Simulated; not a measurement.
A band-structure calculation of a 6-atom cell of HfSnO4 built on the cubic fluorite structure (relaxed group R-3m) with the program, at the level PBE. Cell and atoms come from a relaxation with r2SCAN.

The input:
```yaml
crystal:
  lattice:
    - [1.767711607, 1.0205887704, 6.0046627888]
    - [-1.767711607, 1.0205887704, 6.0046627888]
    - [0.0, -2.041177546, 6.0046627879]
  atoms:
    - { symbol: Hf, position: [0.0, 0.0, 0.0] }
    - { symbol: O, position: [0.1245210635, 0.1245210635, 0.1245210635] }
    - { symbol: O, position: [0.3756454832, 0.3756454832, 0.3756454832] }
    - { symbol: Sn, position: [0.5, 0.5, 0.5] }
    - { symbol: O, position: [0.6243545168, 0.6243545168, 0.6243545168] }
    - { symbol: O, position: [0.8754789365, 0.8754789365, 0.8754789365] }
kpoints:
  mp_grid: { grid: [8, 8, 8] }
  band_path:
    path:
      - [[0.0, 0.0, 0.0], [0.5, 0.5, 0.5], [0.8140743628779, 0.1859256371221, 0.5]]
      - [[0.5, -0.1859256371221, 0.1859256371221], [0.5, 9.079062558605e-17, -1.941009815443e-16], [0.0, 0.0, 0.0], [0.342962818561, -0.342962818561, 3.869818213341e-34]]
      - [[0.657037181439, 2.474045201409e-16, 0.342962818561], [0.5, 1.415874970821e-16, 0.5], [0.0, 0.0, 0.0]]
    npoints: 10
hamiltonian:
  xc: pbe
scf:
  occupations: { method: fermi_dirac, width: 0.02 }
  n_extra_bands: 5
output:
  forces: true
  stress: true
  eigenvalues: true
```

Run as `dft run input.yaml --threads 4 --pin off --max-ram 6451MiB --backend cpu --events-out ev --progress --plain --runs-dir out`. It took 1.3 s on 4 threads of AMD EPYC 9R45 96-Core Processor (Zen 5), with other jobs on the host, load about 0.2 per core; peak host memory 0.52 GiB.

The log, with set-up remarks and timings taken out:
```
scf.n_extra_bands = 5 over 32 filled bands (N_el = 64.0): the run solves 37 bands
Pseudopotential: Hf, paw, valence charge 26, recommended cutoff 420 eV (normal)
Pseudopotential: O, paw, valence charge 6, recommended cutoff 420 eV (normal)
Pseudopotential: Sn, paw, valence charge 14, recommended cutoff 420 eV (normal)
Functional definition: PBE
Crystal: 6 atoms, lattice volume = 64.998 Å³
Basis set: ecut = 420 eV, 1251 PW (Γ), FFT grids on a1−a3, a2−a3, a3
Symmetry: 12 space group operations
Space group: R-3m (ITA 166)
k-points: 65 of 512
preconditioner: auto → Resta (q_TF=auto, 2.721 Å⁻¹)  ε∞=5.2  [insulator: Δε(μ)=2.412 eV  σ=0.020 eV  ℏωp=36.3 eV]
SCF 1 converged in 8 iterations: F = -24019.535910 eV  dr2 = 3.60e-8
SCF converged after 8 iterations
Free energy (F): -24019.535910 eV
Fermi energy:    15.083509 eV
--- Forces (eV/Å), atoms counted from 1 ---
  atom   1  Hf      0.00000      0.00000      0.00000
  atom   2  O       0.00000      0.00000    -0.13993
  atom   3  O       0.00000      0.00000    -0.05953
  atom   4  Sn      0.00000      0.00000      0.00000
  atom   5  O       0.00000      0.00000      0.05953
  atom   6  O       0.00000      0.00000      0.13993
--- Stress (GPa, compression-positive) ---
        7.563882       0.000000       0.000000
        0.000000       7.563882       0.000000
        0.000000       0.000000       7.763408
  P = ⅓ Tr σ = 7.6304 GPa (76.304 kbar)
```

Levels along the path, in eV from the valence top (v1 is the last filled band, c1 the first empty one):
```tsv
point	distance (1/Å)	v3	v2	v1	c1	c2
Γ	0.00	-0.78	-0.78	-0.73	2.40	4.51
·	0.10	-0.85	-0.80	-0.80	2.51	4.50
·	0.21	-1.15	-0.85	-0.85	2.78	4.48
·	0.31	-1.52	-0.91	-0.91	3.09	4.46
·	0.42	-1.84	-0.97	-0.97	3.36	4.45
T	0.52	-1.98	-0.99	-0.99	3.47	4.44
·	0.75	-1.57	-0.87	-0.83	3.17	4.59
·	0.97	-1.28	-0.93	-0.51	3.00	4.86
·	1.19	-1.16	-0.97	-0.53	3.19	4.95
·	1.42	-0.96	-0.94	-0.50	3.50	4.91
H₂	1.64	-1.23	-0.82	-0.22	3.83	4.92
H₀	1.64	-1.23	-0.82	-0.22	3.83	4.92
·	1.71	-1.20	-0.74	-0.21	3.93	4.92
·	1.84	-1.04	-0.58	-0.29	4.11	4.82
·	1.97	-0.85	-0.52	-0.46	4.27	4.62
·	2.10	-0.76	-0.60	-0.58	4.36	4.39
·	2.23	-0.86	-0.70	-0.56	4.23	4.39
L	2.30	-0.88	-0.73	-0.55	4.21	4.39
·	2.40	-0.90	-0.75	-0.47	4.21	4.40
·	2.61	-1.02	-0.88	-0.27	4.09	4.50
·	2.82	-1.04	-1.00	-0.47	3.70	4.59
·	3.03	-1.18	-0.91	-0.84	3.10	4.57
·	3.24	-0.94	-0.80	-0.75	2.51	4.51
Γ	3.34	-0.78	-0.78	-0.73	2.40	4.51
·	3.46	-0.97	-0.83	-0.75	2.55	4.51
·	3.71	-1.23	-1.21	-0.75	3.34	4.57
·	3.95	-0.79	-0.63	-0.49	4.08	4.67
·	4.19	-0.61	-0.56	-0.21	4.25	4.79
·	4.44	-0.82	-0.66	-0.23	4.05	4.88
S₀	4.56	-1.04	-0.85	-0.20	3.87	4.93
S₂	4.56	-1.04	-0.85	-0.20	3.87	4.93
·	4.67	-1.25	-0.88	-0.15	3.66	5.01
·	4.78	-1.06	-0.78	-0.09	3.41	5.10
·	4.90	-0.87	-0.70	-0.04	3.16	5.22
·	5.01	-0.74	-0.66	-0.01	2.97	5.31
F	5.12	-0.70	-0.65	0.00	2.90	5.35
·	5.34	-0.74	-0.68	-0.16	3.05	5.35
·	5.55	-0.98	-0.87	-0.58	3.37	5.20
·	5.77	-1.24	-1.17	-1.06	3.46	4.56
·	5.99	-1.25	-0.92	-0.87	2.83	4.49
Γ	6.20	-0.78	-0.78	-0.73	2.40	4.51
```

With PBE the valence top lies at F and the conduction bottom at Γ, 2.40 eV higher; the smallest vertical gap, at F, is 2.90 eV. Edges are sought over the mesh and the listed points. With the atoms held, the mean pressure is +7.63 GPa (compression positive). The largest force is 0.14 eV/Å.

No spin polarisation. The prototype was imposed, so other structures may be more stable.

Spin-orbit coupling is left out, which matters wherever the heavy atoms make up the band edges.
